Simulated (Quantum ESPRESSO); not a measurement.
Crystal: GaSI.

```
CELL_PARAMETERS angstrom
2.03930 1.17739 6.68640
-2.03930 1.17739 6.68640
0.00000 -2.35478 6.68640
ATOMIC_POSITIONS crystal
Ga 0.27214 0.27214 0.27214
S 0.99866 0.99866 0.99866
I 0.13649 0.13649 0.13649
```

The cell was built by a generator and needn't be a form met in nature.

| Quantity | Value |
| --- | --- |
| Program | Quantum ESPRESSO 7.5 |
| Task | relaxation of cell and atoms |
| Functional | revPBE |
| Dispersion | D3(BJ) |
| Potentials or basis | GBRV 1.5 LDA |
| Cutoff | 612 eV |
| Density cutoff | 4898 eV |
| k mesh | 4 × 4 × 4 |
| Occupations | cold, width 0.1 eV |
| Spin | no spin polarisation |

At the start: pressure -4.9 GPa; volume 32.11 Å³/atom.

Question: Where does the relaxation end?

Answer: Over 16 steps the energy falls by 290.6 meV/atom and the volume is 28.68 Å³/atom (-10.7 %); space group R3m (No. 160, to 0.05 Å).

Step by step:
| step | energy change (eV) | largest force (eV/Å) | pressure (GPa) | volume (Å³) |
| --- | --- | --- | --- | --- |
| 1 | 0.0000 | 1.8180 | -4.90 | 96.33 |
| 2 | -0.1197 | 1.7778 | -4.76 | 94.98 |
| 3 | -0.7364 | 0.3510 | -0.56 | 85.38 |
| 4 | -0.7572 | 0.2811 | 1.35 | 83.23 |
| 5 | -0.7769 | 0.1442 | 0.78 | 83.64 |
| 6 | -0.8137 | 0.5592 | 0.15 | 84.06 |
| 7 | -0.8295 | 0.6504 | 0.02 | 84.21 |
| 8 | -0.8488 | 0.5900 | -0.03 | 84.39 |
| 9 | -0.8637 | 0.2804 | 0.14 | 84.53 |
| 10 | -0.8669 | 0.0805 | 0.37 | 84.51 |
| 11 | -0.8677 | 0.0579 | 0.38 | 84.59 |
| 12 | -0.8682 | 0.0550 | 0.32 | 84.75 |
| 13 | -0.8695 | 0.0642 | 0.21 | 85.11 |
| 14 | -0.8710 | 0.0470 | 0.07 | 85.63 |
| 15 | -0.8718 | 0.0157 | -0.01 | 85.98 |
| 16 | -0.8719 | 0.0023 | -0.01 | 86.03 |

Final structure:
```
Ga S I
1.0
     7.27495    0.21055    0.12889
     6.18687    3.83299    0.12889
     6.18688    1.85836    3.35486
Ga S I
1 1 1
Direct
  0.27124 0.27124 0.27124
  0.98417 0.98417 0.98417
  0.15189 0.15189 0.15189
```

Caveat: the k mesh is coarse (spacing up to 0.45 Å⁻¹), so the values aren't converged; the potentials were made for another functional, which shifts forces and pressure; pairwise dispersion overbinds metals, which lowers pressure and volume.

Time and hardware: the revPBE+D3(BJ) cell relaxation behind this (3 atoms in its input) took 25 min on one thread of Intel Xeon 6975P-C (Granite Rapids). The host was shared with other jobs.
